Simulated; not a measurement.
## Ga2Se3 at a changed volume — ⁷¹Ga NMR of the central transition

Cell: a structure deposited in the COD, relaxed with PBE at fixed cell and then changed (volume scaled by 1.04, ions relaxed).

Space group Cc (No. 9); a = 6.7476, b = 11.8033, c = 6.7476 Å, β = 108.12°.

| site | Wyckoff | site symmetry | x | y | z |
| --- | --- | --- | --- | --- | --- |
| Ga1 | 4a | 1 | 0.5305 | 0.2514 | 0.0053 |
| Ga3 | 4a | 1 | 0.4994 | 0.9143 | 0.0018 |
| Se5 | 4a | 1 | 0.6419 | 0.7395 | 0.8922 |
| Se7 | 4a | 1 | 0.6664 | 0.0778 | 0.8862 |
| Se9 | 4a | 1 | 0.1320 | 0.9167 | 0.8622 |

One atom of each set is listed; the run and its k-mesh use a cell of 10 atoms with edges of 6.80, 6.80, 6.75 Å.

Computed with an electronic-structure code: DFT, PBE, plane waves and PAW, scalar-relativistic, 420 eV cutoff, Γ-centred 8×8×7 k-points, Fermi–Dirac smearing 0.02 eV.

⁷¹Ga has I = 3/2 and Q = 107.0 mb (Pyykkö 2018); at 14.1 T its Larmor frequency is ν₀ = 183.6 MHz. Only the quadrupole interaction is simulated: positions count from each site's isotropic chemical shift, and shift anisotropy, dipolar and J coupling are left out.

Simulated pattern of one Ga site (static powder, Gaussian broadening 8 kHz):

(offset (kHz), height): (-103.3, 0), (-98.0, 9), (-92.8, 37), (-87.6, 56), (-82.3, 62), (-77.1, 68), (-71.8, 78), (-66.6, 95), (-61.3, 100), (-56.1, 82), (-50.8, 70), (-45.6, 64), (-40.4, 60), (-35.1, 57), (-29.9, 55), (-24.6, 53), (-19.4, 52), (-14.1, 52), (-8.9, 52), (-3.7, 51), (1.6, 45), (6.8, 42), (12.1, 44), (17.3, 47), (22.6, 52), (27.8, 61), (33.1, 80), (38.3, 96), (43.5, 75), (48.8, 41), (54.0, 9), (59.3, 0)

(1) Which |C_Q| and η does the pattern imply?

Results:

(1) The pattern spans 145 kHz before broadening and its centre of gravity is at -23.9 kHz, which fixes P_Q; the places of the horns and steps fix η. That gives P_Q = 13.3 MHz, |C_Q| = 13.2 MHz and η = 0.20, the values that the calculation gives site Ga3 (4 Se at 2.36–2.49 Å). The other sites have |C_Q| = 11.7 MHz. The sign of C_Q can't be read from the pattern.

At Ga3 V_zz points along its shortest bond, to Se (within 4°).

The run behind this (10 atoms in its input) took 1.7 min of wall time on 4 threads of AMD EPYC 9R14 (Zen 4), with a peak memory of 2.6 GiB. Launch command: `dft run input.yaml --threads 4 --pin off --max-ram 8192MiB --backend cpu --events-out ev --progress --plain --runs-dir out`. The host was shared, so the time is rough. The program was a development build.
